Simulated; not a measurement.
Theory: DFT PBE, scalar-relativistic, plane waves, PAW. Several structures of MgSi3N were relaxed, and the powder pattern of one of them was computed from 10° to 70° in 2θ (λ = 1.5406 Å; lines under 1 % are left out).

Cu Kα1 powder pattern (kinematic, no thermal factors).
```tsv
2θ (°)	relative intensity
17.14	100
21.52	3
21.92	11
27.64	10
27.96	12
34.68	40
37.97	25
38.70	29
41.41	5
41.94	5
42.61	14
43.84	12
47.40	4
48.22	5
52.36	20
52.93	22
53.11	4
57.07	10
57.96	1
58.13	1
59.89	9
62.28	7
62.79	3
67.14	1
67.62	3
68.11	1
69.57	4
```

Question: Which structure gives it?
A.

```cif
data_structure
_symmetry_space_group_name_H-M 'Cmmm'
_symmetry_Int_Tables_number 65
_cell_length_a 4.6494
_cell_length_b 8.2531
_cell_length_c 5.1690
_cell_angle_alpha 90.000
_cell_angle_beta 90.000
_cell_angle_gamma 90.000
_cell_volume 198.34
loop_
_atom_site_label
_atom_site_type_symbol
_atom_site_symmetry_multiplicity
_atom_site_Wyckoff_symbol
_atom_site_fract_x
_atom_site_fract_y
_atom_site_fract_z
_atom_site_occupancy
Mg1 Mg 2 d 0.00000 0.00000 0.50000 1
Si1 Si 4 i 0.00000 0.29010 0.00000 1
Si2 Si 2 a 0.00000 0.00000 0.00000 1
N1 N 2 b 0.50000 0.00000 0.00000 1
```

B.

```cif
data_structure
_symmetry_space_group_name_H-M 'P6/mmm'
_symmetry_Int_Tables_number 191
_cell_length_a 4.9917
_cell_length_b 4.9917
_cell_length_c 3.9891
_cell_angle_alpha 90.000
_cell_angle_beta 90.000
_cell_angle_gamma 120.000
_cell_volume 86.08
loop_
_atom_site_label
_atom_site_type_symbol
_atom_site_symmetry_multiplicity
_atom_site_Wyckoff_symbol
_atom_site_fract_x
_atom_site_fract_y
_atom_site_fract_z
_atom_site_occupancy
Mg1 Mg 1 a 0.00000 0.00000 0.00000 1
Si1 Si 3 g 0.50000 0.00000 0.50000 1
N1 N 1 b 0.00000 0.00000 0.50000 1
```

C.

```cif
data_structure
_symmetry_space_group_name_H-M 'Pm-3m'
_symmetry_Int_Tables_number 221
_cell_length_a 4.1595
_cell_length_b 4.1595
_cell_length_c 4.1595
_cell_angle_alpha 90.000
_cell_angle_beta 90.000
_cell_angle_gamma 90.000
_cell_volume 71.96
loop_
_atom_site_label
_atom_site_type_symbol
_atom_site_symmetry_multiplicity
_atom_site_Wyckoff_symbol
_atom_site_fract_x
_atom_site_fract_y
_atom_site_fract_z
_atom_site_occupancy
Mg1 Mg 1 a 0.00000 0.00000 0.00000 1
Si1 Si 3 c 0.00000 0.50000 0.50000 1
N1 N 1 b 0.50000 0.50000 0.50000 1
```

Answer: A. Its strongest line, at 2θ = 17.14°, has d = λ/(2 sin θ) = 5.169 Å and is the (0 0 1) reflection of the conventional Cmmm cell with a = 4.649 Å, b = 8.253 Å, c = 5.169 Å. The others have their strongest lines at 41.8° (B); 37.4° (C).

The cells needn't be stable.
